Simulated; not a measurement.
The elements of this relaxed trial crystal are hidden behind letters.

```
lattice vectors (Å)
   4.2042    0.0000    0.0000
   0.0000    4.2042    0.0000
   0.0000    0.0000    3.4638
fractional positions
X 0.0000 0.0000 0.0000
X 0.5000 0.5000 0.5000
Z 0.1688 0.8312 0.5000
Z 0.3312 0.3312 0.0000
Z 0.6688 0.6688 0.0000
Z 0.8312 0.1688 0.5000
```

The calculation used DFT PBE, scalar-relativistic, plane waves, PAW. The final run on the 6-atom cell used 420 eV, a Γ-centred 10×10×12 mesh, 0.10 eV smearing and no spin polarisation.

| Property | Result |
| --- | --- |
| Space group | P4_2/mnm (No. 136) |
| Conventional cell | a = 4.204 Å, c = 3.464 Å |
| Volume per atom | 10.20 Å³ |
| Density | 5.06 g/cm³ |
| Formation energy | −0.35 eV/atom |
| Gap on the 10×10×12 mesh of the 6-atom cell | 0 eV (a metal) |

Energies are uncorrected and count from the elements' standard states at the same level.

Question: X is a d-block element of period 5 and Z is an s-block element of period 1. Which elements are they?

Answer: X = Zr, Z = H, so the formula is ZrH2, here in the rutile type. Density times volume gives a mean mass of 5.06 × 10.20/1.6605 = 31.1 u per atom, and this set has 31.1 u. Among the elements that the hints allow, noble gases aside, only these give it. Zr is surrounded by 6 H at 1.97–2.00 Å; H is surrounded by 3 Zr at 1.97–2.00 Å and 1 H at 2.01 Å.

Symmetry constrained the relaxation, so the result can be a saddle point.

Wall times with 6 atoms in the input, where recorded: PBE single point (2 runs), 3.4 to 13 s each; PBE cell relaxation (2 runs), 94 s to 2.5 min each. They ran on one thread of Arm Neoverse N1. Launch command: `dft run input.yaml --threads 1 --pin off --max-ram 2560MiB --backend cpu --events-out ev --progress --plain --runs-dir out`. Each time covers all that its run computed. The hosts were shared, so the times are rough. The program was a development build.
